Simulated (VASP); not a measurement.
Wanted: the native input for a VASP 6.6.1 run.

- Task: single point
- Functional: PBE
- Potentials or basis: VASP PAW PBE potentials, release 64 (Ag, B, O)
- Cutoff: 520 eV
- k mesh: 5 × 5 × 5
- Occupations: fermi-dirac, width 0.05 eV
- Spin: no spin polarisation
- Dipole correction: no
- Further INCAR settings: ALGO = Fast; EDIFF = 1e-06; NBANDS = 36

The structure of Ag3BO3 lies in POSCAR:

```
Ag3BO3
1.0
    4.9087150000      2.8901980000      1.1734810000
   -4.7655980000      2.7049280000      1.0151320000
   -0.0888900000     -5.6497500000      1.2324450000
Ag B O
3 1 3
Direct
    0.4855743229      0.4773764660      0.9724674377
    0.0086779217      0.5182828275      0.5027543951
    0.5150438380      0.0131086213      0.5140285052
    0.9941199003      0.9843438688      1.0082472038
    0.8963413813      0.1828255413      1.0381634574
    0.9713496346      0.8359629929      0.1551800482
    0.2083971045      0.0543918416      0.9509544511
```

The cell was built by a generator and needn't be a form met in nature.

One way to write it, as run:

INCAR

```
SYSTEM = Ag3BO3
ALGO = Fast
EDIFF = 1E-6
ENCUT = 520
GGA = PE
ISIF = 2
ISMEAR = -1
LASPH = .True.
LCHARG = .True.
LELF = .True.
LREAL = .False.
LVHAR = .True.
LWAVE = .False.
NBANDS = 36
NELM = 100
PREC = Accurate
SIGMA = 0.05
```

KPOINTS

```
k-points
0
Gamma
  5 5 5
  0 0 0
```

Potentials or basis: VASP PAW PBE potentials, release 64 (Ag, B, O).

Command:

```bash
$ cat potpaw_PBE.64/Ag/POTCAR potpaw_PBE.64/B/POTCAR potpaw_PBE.64/O/POTCAR > POTCAR
$ mpirun -np 1 vasp_std > vasp.out
```

It gave:

The pressure is 9.0 GPa. The largest force is 4.574 eV/Å and the band gap on the k mesh is none (metal or under the smearing width).

Caveat: the k mesh is coarse (spacing up to 0.40 Å⁻¹), so the values aren't converged; forces of over 1 eV/Å show positions far from the minimum, so gaps and moduli don't describe the material at rest.

It took 4.4 min on 1 thread of AMD EPYC 9R45 (Zen 5), with other jobs on the host, peak memory 0.36 GiB.
